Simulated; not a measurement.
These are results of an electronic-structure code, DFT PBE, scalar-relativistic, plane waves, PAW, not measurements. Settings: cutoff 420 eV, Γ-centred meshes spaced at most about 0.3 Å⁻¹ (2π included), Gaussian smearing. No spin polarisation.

Temperature and zero-point effects are left out.

Two forms of HfZr₃S₈ were relaxed alike.

A.

```
Zr Hf S
1.0
     3.67634    0.00000    0.00000
    -1.83817    3.18380    0.00000
     0.00000    0.00000   27.14134
Zr Hf S
3 1 8
Direct
  0.00000 0.00000 0.00000
  0.00000 0.00000 0.24920
  0.00000 0.00000 0.75080
  0.00000 0.00000 0.50000
  0.66667 0.33333 0.19567
  0.66667 0.33333 0.44711
  0.66667 0.33333 0.69727
  0.66667 0.33333 0.94647
  0.33333 0.66667 0.05353
  0.33333 0.66667 0.30273
  0.33333 0.66667 0.55289
  0.33333 0.66667 0.80433
```

B.

```
Zr Hf S
1.0
     7.35318    0.00000    0.00000
    -3.67659    6.36804    0.00000
     0.00000    0.00000    6.76124
Zr Hf S
3 1 8
Direct
  0.00000 0.50000 0.00000
  0.50000 0.50000 0.00000
  0.50000 0.00000 0.00000
  0.00000 0.00000 0.00000
  0.33333 0.66667 0.78550
  0.33107 0.16554 0.78594
  0.83446 0.66893 0.78594
  0.83446 0.16554 0.78594
  0.16554 0.83446 0.21406
  0.16554 0.33107 0.21406
  0.66893 0.83446 0.21406
  0.66667 0.33333 0.21450
```

Question: Which arrangement of the elements on these sites is preferred, and by what margin?

Answer: They are level within the accuracy (under 1 meV/atom apart). The two share one framework of sites and differ in which element sits where. A has Zr and Hf ordered on cadmium iodide sites, space group P-3m1 (No. 164), 26.5 Å³/atom and a gap of 1.12 eV on its mesh; B has Zr and Hf ordered on cadmium iodide sites, space group P-3m1 (No. 164), 26.4 Å³/atom and a gap of 1.12 eV. Counting S atoms around Hf and Zr (those within 1.25 times the shortest such distance or 1.15 times the sum of covalent radii, 1.27 where that leaves under three), A and B both have Hf 6, Zr 6. Both come from invented guesses. Shaken at random and relaxed again, A came back.

Weakly bound directions are ill-defined at this level, which has no dispersion term (P-3m1 at 26.5 Å³/atom, P-3m1 at 26.4 Å³/atom), and this can change margins and order among such cells. Spin–orbit coupling, which can matter for Hf, is left out. Kohn–Sham gaps at this level usually fall short of measured ones.
